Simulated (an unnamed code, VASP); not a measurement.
**SiS4: VASP beside the unnamed code**

Contents of INCAR:

```
PREC = Accurate ; ENCUT = 520
EDIFF = 1E-6 ; ISMEAR = 0
SIGMA = 0.1 ; LREAL = False
LASPH = True ; NELM = 100
ALGO = Normal ; ISIF = 2
LWAVE = False ; LCHARG = False
GGA = PE ; NBANDS = 22
```

The input KPOINTS:

```
regular mesh
0
Gamma
  6 6 6
```

Contents of POSCAR:

```
SiS4
1.0
   -2.3632499393      2.3632499393      5.7016845458
    2.3632499393     -2.3632499393      5.7016845458
    2.3632499393      2.3632499393     -5.7016845458
Si S
1 4
Direct
    0.0000000000      0.0000000000      0.0000000000
    0.7500000000      0.2500000000      0.5000000000
    0.2500000000      0.7500000000      0.5000000000
    0.3829900000      0.3829900000      0.0000000000
    0.6170100000      0.6170100000      0.0000000000
```

Input for the unnamed code:

```yaml
crystal:
  lattice:
    - [-2.3632499393, 2.3632499393, 5.7016845458]
    - [2.3632499393, -2.3632499393, 5.7016845458]
    - [2.3632499393, 2.3632499393, -5.7016845458]
  atoms:
    - { symbol: Si, position: [0.0, 0.0, 0.0] }
    - { symbol: S, position: [0.75, 0.25, 0.5] }
    - { symbol: S, position: [0.25, 0.75, 0.5] }
    - { symbol: S, position: [0.38299, 0.38299, 0.0] }
    - { symbol: S, position: [0.61701, 0.61701, 0.0] }
basis:
  ecutwfc: 420
kpoints:
  mp_grid: { grid: [6, 6, 6] }
hamiltonian:
  xc: pbe
scf:
  occupations: { method: gaussian, width: 0.1 }
  lower_state_search: "off"
output:
  forces: true
  stress: true
  eigenvalues: true
```

Alike in both runs: task single point; functional PBE; k mesh 6 × 6 × 6; occupations gaussian, width 0.1 eV; no spin polarisation.

|  | VASP | unnamed code |
| --- | --- | --- |
| version | VASP 6.6.1 | unnamed code |
| potentials or method | VASP PAW PBE potentials, release 64 (Si, S) | scalar-relativistic, plane waves, PAW |
| plane-wave cutoff (eV) | 520 | 420 |
| valence electrons in the cell | 28 | 28 |

```tsv
	VASP	unnamed code	unnamed code less VASP
gap on the k mesh at the Fermi level (eV)	none	none	-
pressure (GPa)	-9.3	-9.3	+0.04
largest component of the traceless stress (GPa)	3.40	3.40	-0.004
rms of the force components (eV/Å)	0.131	0.131	-0.0005
```

Atom by atom the forces differ by 0.000 eV/Å (rms over components). A gap of «none» marks a metal or a gap that the smearing closes.
